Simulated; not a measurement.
## CdCl$_{2}$ at 1.8 GPa (stress–strain coefficients): relaxed-ion elastic tensor

These are results of an electronic-structure code, DFT PBE, scalar-relativistic, plane waves, PAW, not measurements. Settings: 420 eV plane-wave cutoff, Γ-centred 8×8×8 mesh, fixed occupations. No spin polarisation.

The cell is fixed (symmetry leaves no force on the atoms) and stands under 1.8 GPa:
```
CELL_PARAMETERS angstrom
0.00000 3.25830 3.25830
3.25830 0.00000 3.25830
3.25830 3.25830 0.00000
ATOMIC_POSITIONS crystal
Cd 0.00000 0.00000 0.00000
Cl 0.25000 0.25000 0.25000
Cl 0.75000 0.75000 0.75000
```

The cell is the ideal cubic fluorite prototype; whether it is the stable structure of this composition wasn't checked.

(1) Give the relaxed-ion elastic constants (GPa, Voigt order xx yy zz yz xz xy, on the axes of the cell above).

(2) Is the crystal stable against homogeneous strain?

Results:

(1)
```
123.0  23.8  23.8   0.0   0.0   0.0
 23.8 123.0  23.8   0.0   0.0   0.0
 23.8  23.8 123.0   0.0   0.0   0.0
  0.0   0.0   0.0 -13.0   0.0   0.0
  0.0   0.0   0.0   0.0 -13.0   0.0
  0.0   0.0   0.0   0.0   0.0 -13.0
```

(2) No: the tensor has an eigenvalue of -13.0 GPa, so some strain lowers the energy.

Cost: 1 run of about 0.76 core-minutes, on Arm Neoverse V1 (shared hosts).